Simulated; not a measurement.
# B: LDA, GGA and meta-GGA on one cell

How much do pressure and electronic structure of B hang on the functional? The cell is held and solved under LDA, PBEsol, r²SCAN. Some runs scale the volume too.

Program: an electronic-structure code. Level of theory: DFT, scalar-relativistic, functionals as named in each step. These are calculated values, not measurements.

### Step 1. The structure to begin with

The structure is cubic, space group Im-3m (No. 229). The conventional cell has a = 2.308 Å, b = 2.308 Å, c = 2.308 Å, α = 90.00°, β = 90.00°, γ = 90.00°. B (site symmetry m-3m) has 8 B at 2.00 Å as nearest neighbours.

Structure file:

```
B
1.0
    -1.15380    1.15380    1.15380
     1.15380   -1.15380    1.15380
     1.15380    1.15380   -1.15380
B
1
Direct
  0.00000 0.00000 0.00000
```

### Step 2. LDA, LAPW

input.yaml reads:

```yaml
crystal:
  lattice:
    - [-1.1538004908, 1.1538004908, 1.1538004908]
    - [1.1538004908, -1.1538004908, 1.1538004908]
    - [1.1538004908, 1.1538004908, -1.1538004908]
  atoms:
    - { symbol: B, position: [0.0, 0.0, 0.0] }
kpoints:
  mp_grid: { grid: [18, 18, 18] }
  band_path:
    path:
      - [0.0, 0.0, 0.0]
      - [0.5, -0.5, 0.5]
      - [0.0, 0.0, 0.5]
      - [0.0, 0.0, 0.0]
      - [0.25, 0.25, 0.25]
      - [0.5, -0.5, 0.5]
      - [0.25, 0.25, 0.25]
      - [0.0, 0.0, 0.5]
    npoints: 5
scf:
  occupations: { method: fermi_dirac, width: 0.08 }
hamiltonian:
  xc: lda
  pseudopotentials: { kind: all_electron, lapw: { basis_error: 0.00025 } }
output:
  forces: true
  stress: true
  eigenvalues: true
```

The run is started by

```sh
$ dft run input.yaml --threads 1 --pin off --max-ram 2048MiB --backend cpu --events-out ev --progress --plain --runs-dir out
```

Log, shortened:

```text
LAPW: plane waves up to 9.033 Å⁻¹, error target 2.5e-4 eV per atom; small_component_spin mean_spin; B in spheres of 0.999 Å, 5 of its electrons in bands, Dirac shells []
[...]
Pseudopotentials: kind: all_electron
Pseudopotential: B, LAPW, valence charge 5, Koelling and Harmon's equation, gaussian nucleus
Functional definition: SPW92
[...]
Crystal: 1 atoms, lattice volume = 6.144 Å³
Basis set: ecut = 310.8506523850323 eV, 79 PW (Γ), exchange–correlation at level 2
Bands: 7, of which v1, the nominal top of the filled ones, is band 3 counted from 1 (2 counted from 0)
Symmetry: 48 space group operations
Space group: Im-3m (ITA 229), of the structure as read, at distance tolerance 1.8e-5 Å
k-points: 195 of 5832
[...]
SCF iter   1: F=—  HF=-668.356679 eV  |F-HF|=—  |Δ(HF+E_count)|=         —  Δρ=7.39e-3  dr2=7.35e-4  ethr=1.46e-5  ⟨swp⟩=3.9  Hψ=12455  notcnv=0
[...]
SCF iter   4: F=-668.353258 eV  HF=-668.353258 eV  |F-HF|=1.95e-9  |Δ(HF+E_count)|=   2.00e-6  Δρ=1.18e-5  dr2=1.85e-9  ethr=2.41e-8  ⟨swp⟩=2.0  Hψ=3633  notcnv=0
[...]
NSCF: frozen V_eff on 36 k-points
SCF converged after 4 iterations
Free energy (F): -668.353258 eV
[...]
E sigma→0 (E₀):  -668.350991 eV
Entropy (-TS):   -0.004535 eV (-4.535 meV/atom)
Fermi energy:    13.925209 eV
[...]
--- Forces (eV/Å), atoms counted from 1 ---
  atom   1  B      0.00000000    -0.00000000    -0.00000000
[...]
--- Stress (GPa, compression-positive) ---
       -8.372958       0.000000       0.000000
        0.000000      -8.372958       0.000000
        0.000000       0.000000      -8.372958
  P = ⅓ Tr σ = -8.3730 GPa (-83.730 kbar)
--- Band table (eV; the first three rows and the last of 195) ---
  k-point 0: bands = ["-159.5217", "-4.5681", "29.1212", "29.1212", "29.1212", "47.7245", "47.7245"]
[...]
```

It took 5 s on 1 thread of Arm Neoverse V1, shared host; peak memory 0.22 GiB.

Result: pressure -8.37 GPa; no gap.

### Step 3. LDA, PAW

Changes to input.yaml since step 2:

```diff
@@ -24,3 +24,3 @@
   xc: lda
-  pseudopotentials: { kind: all_electron, lapw: { basis_error: 0.00025 } }
+  pseudopotentials: { kind: paw }
 output:
@@ -29 +29,2 @@
   eigenvalues: true
+  efg: { contact_densities: true }
```

The run is started by

```sh
$ dft run input.yaml --threads 1 --pin off --max-ram 2048MiB --backend cpu --events-out ev --progress --plain --runs-dir out
```

Log, shortened:

```text
[...]
Pseudopotentials: kind: paw
Pseudopotential: B, paw, valence charge 3, recommended cutoff 420 eV (normal)
[... 1 set-up line as earlier in the session ...]
[...]
Crystal: 1 atoms, lattice volume = 6.144 Å³
Basis set: ecut = 420 eV, 135 PW (Γ)
Bands: 6, of which v1, the nominal top of the filled ones, is band 2 counted from 1 (1 counted from 0)
[... 2 set-up lines as earlier in the session ...]
k-points: 195 of 5832
[...]
SCF iter   1: F=—  HF=-148.041140 eV  |F-HF|=—  |Δ(HF+E_count)|=         —  Δρ=2.90e-3  dr2=1.33e-4  ethr=1.77e-3  ⟨swp⟩=4.5  Hψ=8731  notcnv=0
[...]
SCF iter   6: F=-148.041141 eV  HF=-148.041141 eV  |F-HF|=8.53e-14  |Δ(HF+E_count)|=  6.25e-13  Δρ=1.13e-8  dr2=3.34e-15  ethr=1.00e-12  ⟨swp⟩=1.7  Hψ=3589  notcnv=0
[...]
NSCF: frozen V_eff on 36 k-points
SCF converged after 6 iterations
Free energy (F): -148.041141 eV
[...]
E sigma→0 (E₀):  -148.038874 eV
Entropy (-TS):   -0.004535 eV (-4.535 meV/atom)
Fermi energy:    13.544714 eV
[...]
--- Forces (eV/Å), atoms counted from 1 ---
  atom   1  B     -0.00000000     0.00000000     0.00000000
[...]
--- Stress (GPa, compression-positive) ---
       -8.257403       0.000000      -0.000000
       -0.000000      -8.257403       0.000000
        0.000000      -0.000000      -8.257403
  P = ⅓ Tr σ = -8.2574 GPa (-82.574 kbar)
--- PAW observables at the nuclei: V_zz in 10²¹ V/m², potentials from the cell's mean, atoms counted from 1 ---
  atom   1  B  V_zz =    +0.000000   η = 0.0000   by run symmetry: forbidden
            electrostatic potential = -327.392602 V   contact ρ = 476.384173 e/Å³
--- Band table (eV; the first three rows and the last of 195) ---
  k-point 0: bands = ["-4.9505", "28.7417", "28.7417", "28.7417", "47.3445", "47.3445"]
[...]
```

It took 1.7 s on 1 thread of Arm Neoverse V1, shared host; peak memory 0.26 GiB.

Read from it: pressure -8.26 GPa; no gap.

### Step 4. PBEsol, LAPW

Changes to input.yaml since step 3:

```diff
@@ -23,4 +23,4 @@
 hamiltonian:
-  xc: lda
-  pseudopotentials: { kind: paw }
+  xc: pbesol
+  pseudopotentials: { kind: all_electron, lapw: { basis_error: 0.00025 } }
 output:
@@ -29,2 +29 @@
   eigenvalues: true
-  efg: { contact_densities: true }
```

The run is started by

```sh
$ dft run input.yaml --threads 1 --pin off --max-ram 2048MiB --backend cpu --events-out ev --progress --plain --runs-dir out
```

Log, shortened:

```text
LAPW: plane waves up to 8.985 Å⁻¹, error target 2.5e-4 eV per atom; small_component_spin mean_spin; B in spheres of 0.999 Å, 5 of its electrons in bands, Dirac shells []
[...]
[... 2 set-up lines as earlier in the session ...]
Functional definition: PBEsol
[...]
Crystal: 1 atoms, lattice volume = 6.144 Å³
Basis set: ecut = 307.58224439619397 eV, 79 PW (Γ), exchange–correlation at level 2
Bands: 7, of which v1, the nominal top of the filled ones, is band 3 counted from 1 (2 counted from 0)
[... 2 set-up lines as earlier in the session ...]
k-points: 195 of 5832
[...]
SCF iter   1: F=—  HF=-671.306089 eV  |F-HF|=—  |Δ(HF+E_count)|=         —  Δρ=7.61e-3  dr2=7.80e-4  ethr=1.55e-5  ⟨swp⟩=3.9  Hψ=12419  notcnv=0
[...]
SCF iter   4: F=-671.303422 eV  HF=-671.303422 eV  |F-HF|=1.96e-9  |Δ(HF+E_count)|=   2.83e-6  Δρ=8.11e-6  dr2=9.88e-10  ethr=1.78e-8  ⟨swp⟩=2.0  Hψ=3633  notcnv=0
[...]
NSCF: frozen V_eff on 36 k-points
SCF converged after 4 iterations
Free energy (F): -671.303422 eV
[...]
E sigma→0 (E₀):  -671.301038 eV
Entropy (-TS):   -0.004768 eV (-4.768 meV/atom)
Fermi energy:    14.098790 eV
[...]
--- Forces (eV/Å), atoms counted from 1 ---
  atom   1  B      0.00000000    -0.00000000    -0.00000000
[...]
--- Stress (GPa, compression-positive) ---
       -3.069431       0.000000       0.000000
        0.000000      -3.069431       0.000000
        0.000000       0.000000      -3.069431
  P = ⅓ Tr σ = -3.0694 GPa (-30.694 kbar)
--- Band table (eV; the first three rows and the last of 195) ---
  k-point 0: bands = ["-160.4669", "-4.5453", "29.6291", "29.6291", "29.6291", "47.7869", "47.7869"]
[...]
```

Run time: 5 s. Hardware: 1 thread of Arm Neoverse V1, shared host; peak memory 0.22 GiB.

Result: pressure -3.07 GPa; no gap.

### Step 5. PBEsol, PAW

Changes to input.yaml since step 4:

```diff
@@ -24,3 +24,3 @@
   xc: pbesol
-  pseudopotentials: { kind: all_electron, lapw: { basis_error: 0.00025 } }
+  pseudopotentials: { kind: paw }
 output:
@@ -29 +29,6 @@
   eigenvalues: true
+  efg: { contact_densities: true }
+  write_density: true
+  write_potential: true
+  elf: true
+  volumetric_format: npy
```

The run is started by

```sh
$ dft run input.yaml --threads 1 --pin off --max-ram 2048MiB --backend cpu --events-out ev --progress --plain --runs-dir out
```

Log, shortened:

```text
[...]
[... 3 set-up lines as earlier in the session ...]
[...]
Crystal: 1 atoms, lattice volume = 6.144 Å³
Basis set: ecut = 420 eV, 135 PW (Γ), exchange–correlation on 30×30×30 points (8 copies of the dense FFT grid, shifted against one another)
Bands: 6, of which v1, the nominal top of the filled ones, is band 2 counted from 1 (1 counted from 0)
[... 2 set-up lines as earlier in the session ...]
k-points: 195 of 5832
[...]
SCF iter   1: F=—  HF=-151.022385 eV  |F-HF|=—  |Δ(HF+E_count)|=         —  Δρ=4.78e-3  dr2=7.58e-4  ethr=1.77e-3  ⟨swp⟩=4.4  Hψ=8690  notcnv=0
[...]
SCF iter   6: F=-151.022089 eV  HF=-151.022089 eV  |F-HF|=0.00e0  |Δ(HF+E_count)|=  1.88e-12  Δρ=1.14e-7  dr2=3.03e-13  ethr=3.37e-12  ⟨swp⟩=3.9  Hψ=4333  notcnv=0
[...]
NSCF: frozen V_eff on 36 k-points
SCF converged after 6 iterations
Free energy (F): -151.022089 eV
[...]
E sigma→0 (E₀):  -151.019702 eV
Entropy (-TS):   -0.004773 eV (-4.773 meV/atom)
Fermi energy:    13.718767 eV
[...]
--- Forces (eV/Å), atoms counted from 1 ---
  atom   1  B      0.00000000    -0.00000000    -0.00000000
[...]
--- Stress (GPa, compression-positive) ---
       -2.978069       0.000000      -0.000000
       -0.000000      -2.978069      -0.000000
        0.000000      -0.000000      -2.978069
  P = ⅓ Tr σ = -2.9781 GPa (-29.781 kbar)
--- PAW observables at the nuclei: V_zz in 10²¹ V/m², potentials from the cell's mean, atoms counted from 1 ---
  atom   1  B  V_zz =    -0.000000   η = 0.0000   by run symmetry: forbidden
            electrostatic potential = -327.182434 V   contact ρ = 482.380542 e/Å³
--- Band table (eV; the first three rows and the last of 195) ---
  k-point 0: bands = ["-4.9256", "29.2478", "29.2478", "29.2478", "47.4074", "47.4074"]
[...]
```

It took 1.8 s on 1 thread of Arm Neoverse V1, shared host; peak memory 0.26 GiB.

Result: pressure -2.98 GPa; no gap.

### Step 6. r²SCAN, LAPW

Changes to input.yaml since step 5:

```diff
@@ -23,4 +23,4 @@
 hamiltonian:
-  xc: pbesol
-  pseudopotentials: { kind: paw }
+  xc: r2scan
+  pseudopotentials: { kind: all_electron, lapw: { basis_error: 0.00025 } }
 output:
@@ -29,6 +29 @@
   eigenvalues: true
-  efg: { contact_densities: true }
-  write_density: true
-  write_potential: true
-  elf: true
-  volumetric_format: npy
```

The run is started by

```sh
$ dft run input.yaml --threads 1 --pin off --max-ram 2048MiB --backend cpu --events-out ev --progress --plain --runs-dir out
```

Log, shortened:

```text
LAPW: plane waves up to 8.986 Å⁻¹, error target 2.5e-4 eV per atom; small_component_spin mean_spin; B in spheres of 0.999 Å, 5 of its electrons in bands, Dirac shells []
[...]
[... 2 set-up lines as earlier in the session ...]
Functional definition: r2SCAN
[...]
Crystal: 1 atoms, lattice volume = 6.144 Å³
Basis set: ecut = 307.6518579666683 eV, 79 PW (Γ), exchange–correlation at level 3
Bands: 7, of which v1, the nominal top of the filled ones, is band 3 counted from 1 (2 counted from 0)
[... 2 set-up lines as earlier in the session ...]
k-points: 195 of 5832
[...]
SCF iter   1: F=—  HF=-674.999095 eV  |F-HF|=—  |Δ(HF+E_count)|=         —  Δρ=1.00e-2  dr2=1.57e-3  dr2_τ=2.74e-3  ethr=3.13e-5  ⟨swp⟩=3.7  Hψ=11958  notcnv=0
[...]
the basis was enlarged: its passes take 220.1 KiB over the memory plan, 1 of 1 planned eigensolver slots
SCF iter   5: F=-675.011467 eV  HF=-675.011467 eV  |F-HF|=4.97e-9  |Δ(HF+E_count)|=   3.25e-7  Δρ=4.05e-7  dr2=2.01e-12  dr2_τ=1.88e-10  ethr=5.22e-11  ⟨swp⟩=2.6  Hψ=3860  notcnv=0
[...]
NSCF: frozen V_eff on 36 k-points
SCF converged after 5 iterations
Free energy (F): -675.011467 eV
[...]
E sigma→0 (E₀):  -675.009084 eV
Entropy (-TS):   -0.004765 eV (-4.765 meV/atom)
Fermi energy:    14.276895 eV
[...]
--- Forces (eV/Å), atoms counted from 1 ---
  atom   1  B      0.00000000     0.00000000    -0.00000000
[...]
--- Stress (GPa, compression-positive) ---
       -4.022535      -0.000000      -0.000000
       -0.000000      -4.022535      -0.000000
       -0.000000      -0.000000      -4.022535
  P = ⅓ Tr σ = -4.0225 GPa (-40.225 kbar)
--- Band table (eV; the first three rows and the last of 195) ---
  k-point 0: bands = ["-164.9694", "-5.7326", "31.2499", "31.2499", "31.2499", "49.5154", "49.5154"]
[...]
```

It took 6.4 s on 1 thread of Arm Neoverse V1, shared host; peak memory 0.23 GiB.

In short: pressure -4.02 GPa; no gap.

### Step 7. r²SCAN, PAW

Changes to input.yaml since step 6:

```diff
@@ -24,3 +24,3 @@
   xc: r2scan
-  pseudopotentials: { kind: all_electron, lapw: { basis_error: 0.00025 } }
+  pseudopotentials: { kind: paw }
 output:
@@ -29 +29,2 @@
   eigenvalues: true
+  efg: { contact_densities: true }
```

The run is started by

```sh
$ dft run input.yaml --threads 1 --pin off --max-ram 2048MiB --backend cpu --events-out ev --progress --plain --runs-dir out
```

Log, shortened:

```text
[...]
[... 1 set-up line as earlier in the session ...]
Pseudopotential: B, paw, valence charge 3, recommended cutoff 500 eV (meta_gga)
[... 1 set-up line as earlier in the session ...]
[...]
Crystal: 1 atoms, lattice volume = 6.144 Å³
Basis set: ecut = 500 eV, 141 PW (Γ), exchange–correlation on 60×60×60 points (64 copies of the dense FFT grid, shifted against one another)
Bands: 6, of which v1, the nominal top of the filled ones, is band 2 counted from 1 (1 counted from 0)
[... 2 set-up lines as earlier in the session ...]
k-points: 195 of 5832
[...]
SCF iter   1: F=—  HF=-154.705169 eV  |F-HF|=—  |Δ(HF+E_count)|=         —  Δρ=1.03e-2  dr2=3.83e-3  dr2_τ=6.94e-2  ethr=1.77e-3  ⟨swp⟩=4.9  Hψ=9326  notcnv=0
[...]
SCF iter   6: F=-154.719390 eV  HF=-154.719390 eV  |F-HF|=3.49e-9  |Δ(HF+E_count)|=   2.20e-8  Δρ=2.58e-5  dr2=2.30e-8  dr2_τ=1.39e-10  ethr=3.33e-9  ⟨swp⟩=4.4  Hψ=4871  notcnv=0
[...]
NSCF: frozen V_eff on 36 k-points
SCF converged after 6 iterations
Free energy (F): -154.719390 eV
[...]
E sigma→0 (E₀):  -154.717001 eV
Entropy (-TS):   -0.004777 eV (-4.777 meV/atom)
Fermi energy:    13.900437 eV
[...]
--- Forces (eV/Å), atoms counted from 1 ---
  atom   1  B     -0.00000000     0.00000000    -0.00000000
[...]
--- Stress (GPa, compression-positive) ---
       -3.938840      -0.000000      -0.000000
       -0.000000      -3.938840      -0.000000
       -0.000000      -0.000000      -3.938840
  P = ⅓ Tr σ = -3.9388 GPa (-39.388 kbar)
--- PAW observables at the nuclei: V_zz in 10²¹ V/m², potentials from the cell's mean, atoms counted from 1 ---
  atom   1  B  V_zz =    -0.000000   η = 0.0000   by run symmetry: forbidden
            electrostatic potential = -326.803569 V   contact ρ = 485.607699 e/Å³
--- Band table (eV; the first three rows and the last of 195) ---
  k-point 0: bands = ["-6.1070", "30.8717", "30.8717", "30.8717", "49.1561", "49.1561"]
[...]
```

Wall time 2.7 s (1 thread of Arm Neoverse V1, shared host); peak memory 0.28 GiB.

This run gives: pressure -3.94 GPa; no gap.

### Step 8. r²SCAN, LAPW, volume × 1.04

input.yaml reads:

```yaml
crystal:
  lattice:
    - [-1.1689838174, 1.1689838174, 1.1689838174]
    - [1.1689838174, -1.1689838174, 1.1689838174]
    - [1.1689838174, 1.1689838174, -1.1689838174]
  atoms:
    - { symbol: B, position: [0.0, 0.0, 0.0] }
kpoints:
  mp_grid: { grid: [18, 18, 18] }
scf:
  occupations: { method: fermi_dirac, width: 0.08 }
hamiltonian:
  xc: r2scan
  pseudopotentials: { kind: all_electron, lapw: { basis_error: 0.00025 } }
output:
  forces: true
  stress: true
  eigenvalues: true
```

The run is started by

```sh
$ dft run input.yaml --threads 1 --pin off --max-ram 2048MiB --backend cpu --events-out ev --progress --plain --runs-dir out
```

Log, shortened:

```text
LAPW: plane waves up to 8.877 Å⁻¹, error target 2.5e-4 eV per atom; small_component_spin mean_spin; B in spheres of 1.012 Å, 5 of its electrons in bands, Dirac shells []
[...]
[... 3 set-up lines as earlier in the session ...]
[...]
Crystal: 1 atoms, lattice volume = 6.390 Å³
Basis set: ecut = 300.26029520553914 eV, 79 PW (Γ), exchange–correlation at level 3
Bands: 7, of which v1, the nominal top of the filled ones, is band 3 counted from 1 (2 counted from 0)
[... 1 set-up line as earlier in the session ...]
Space group: Im-3m (ITA 229), of the structure as read, at distance tolerance 1.9e-5 Å
k-points: 195 of 5832
[...]
SCF iter   1: F=—  HF=-674.985569 eV  |F-HF|=—  |Δ(HF+E_count)|=         —  Δρ=1.03e-2  dr2=1.81e-3  dr2_τ=2.01e-3  ethr=3.60e-5  ⟨swp⟩=3.7  Hψ=11922  notcnv=0
[...]
the basis was enlarged: its passes take 220.1 KiB over the memory plan, 1 of 1 planned eigensolver slots
SCF iter   5: F=-674.999010 eV  HF=-674.999010 eV  |F-HF|=5.15e-9  |Δ(HF+E_count)|=   3.25e-7  Δρ=5.88e-7  dr2=5.92e-12  dr2_τ=1.70e-10  ethr=6.42e-11  ⟨swp⟩=2.7  Hψ=3886  notcnv=0
[...]
SCF converged after 5 iterations
Free energy (F): -674.999010 eV
[...]
E sigma→0 (E₀):  -674.996341 eV
Entropy (-TS):   -0.005337 eV (-5.337 meV/atom)
Fermi energy:    13.627472 eV
[...]
--- Forces (eV/Å), atoms counted from 1 ---
  atom   1  B      0.00000000    -0.00000000    -0.00000000
[...]
--- Stress (GPa, compression-positive) ---
      -11.878677       0.000000       0.000000
        0.000000     -11.878677       0.000000
        0.000000       0.000000     -11.878677
  P = ⅓ Tr σ = -11.8787 GPa (-118.787 kbar)
--- Band table (eV; the first three rows and the last of 195) ---
  k-point 0: bands = ["-165.6409", "-5.8851", "30.0415", "30.0415", "30.0415", "48.1342", "48.1342"]
[...]
```

Run time: 5.4 s. Hardware: 1 thread of Arm Neoverse V1, shared host; peak memory 0.23 GiB.

In short: pressure -11.88 GPa; no gap.

### Step 9. r²SCAN, PAW, volume × 1.04

Changes to input.yaml since step 8:

```diff
@@ -13,3 +13,3 @@
   xc: r2scan
-  pseudopotentials: { kind: all_electron, lapw: { basis_error: 0.00025 } }
+  pseudopotentials: { kind: paw }
 output:
@@ -18 +18,2 @@
   eigenvalues: true
+  efg: { contact_densities: true }
```

The run is started by

```sh
$ dft run input.yaml --threads 1 --pin off --max-ram 2048MiB --backend cpu --events-out ev --progress --plain --runs-dir out
```

Log, shortened:

```text
[...]
[... 3 set-up lines as earlier in the session ...]
[...]
Crystal: 1 atoms, lattice volume = 6.390 Å³
Basis set: ecut = 500 eV, 177 PW (Γ), exchange–correlation on 60×60×60 points (64 copies of the dense FFT grid, shifted against one another)
Bands: 6, of which v1, the nominal top of the filled ones, is band 2 counted from 1 (1 counted from 0)
[... 2 set-up lines as earlier in the session ...]
k-points: 195 of 5832
[...]
SCF iter   1: F=—  HF=-154.693218 eV  |F-HF|=—  |Δ(HF+E_count)|=         —  Δρ=1.01e-2  dr2=3.99e-3  dr2_τ=6.07e-2  ethr=1.77e-3  ⟨swp⟩=4.9  Hψ=9339  notcnv=0
[...]
SCF iter   6: F=-154.707051 eV  HF=-154.707051 eV  |F-HF|=4.17e-9  |Δ(HF+E_count)|=   5.94e-8  Δρ=2.59e-5  dr2=2.47e-8  dr2_τ=1.41e-10  ethr=3.33e-9  ⟨swp⟩=4.4  Hψ=4792  notcnv=0
[...]
SCF converged after 6 iterations
Free energy (F): -154.707051 eV
[...]
E sigma→0 (E₀):  -154.704376 eV
Entropy (-TS):   -0.005350 eV (-5.350 meV/atom)
Fermi energy:    13.263814 eV
[...]
--- Forces (eV/Å), atoms counted from 1 ---
  atom   1  B      0.00000000     0.00000000     0.00000000
[...]
--- Stress (GPa, compression-positive) ---
      -11.809070       0.000000       0.000000
        0.000000     -11.809070       0.000000
        0.000000       0.000000     -11.809070
  P = ⅓ Tr σ = -11.8091 GPa (-118.091 kbar)
--- PAW observables at the nuclei: V_zz in 10²¹ V/m², potentials from the cell's mean, atoms counted from 1 ---
  atom   1  B  V_zz =    -0.000000   η = 0.0000   by run symmetry: forbidden
            electrostatic potential = -326.126509 V   contact ρ = 485.734819 e/Å³
--- Band table (eV; the first three rows and the last of 195) ---
  k-point 0: bands = ["-6.2465", "29.6760", "29.6760", "29.6760", "47.7869", "47.7869"]
[...]
```

Run time: 2.4 s. Hardware: 1 thread of Arm Neoverse V1, shared host; peak memory 0.27 GiB.

Read from it: pressure -11.81 GPa; no gap.

### Step 10. Functionals side by side

| run | pressure (GPa) | SCF cycles, all passes |
| --- | --- | --- |
| LDA, LAPW | -8.37 | 4 |
| LDA, PAW | -8.26 | 6 |
| PBEsol, LAPW | -3.07 | 4 |
| PBEsol, PAW | -2.98 | 6 |
| r²SCAN, LAPW | -4.02 | 5 |
| r²SCAN, PAW | -3.94 | 6 |
| r²SCAN, LAPW, volume × 1.04 | -11.88 | 5 |
| r²SCAN, PAW, volume × 1.04 | -11.81 | 6 |

### Step 11. Outcome

| quantity | value |
| --- | --- |
| pressure, LDA (LAPW) | -8.37 GPa |
| pressure, r²SCAN (LAPW) | -4.02 GPa |
| pressure, PBEsol (LAPW) | -3.07 GPa |
| pressure, r²SCAN, LAPW, volume × 1.04 | -11.88 GPa |

In words: LAPW pressures run LDA (-8.4 GPa) < r²SCAN (-4.0 GPa) < PBEsol (-3.1 GPa); a lower pressure means a smaller equilibrium volume. A straight line through the two r²SCAN volumes puts zero pressure near 6.02 Å³/atom. Over the pairs set side by side here (LDA, PBEsol, r²SCAN, r²SCAN), PAW stays within 0.12 GPa of LAPW.
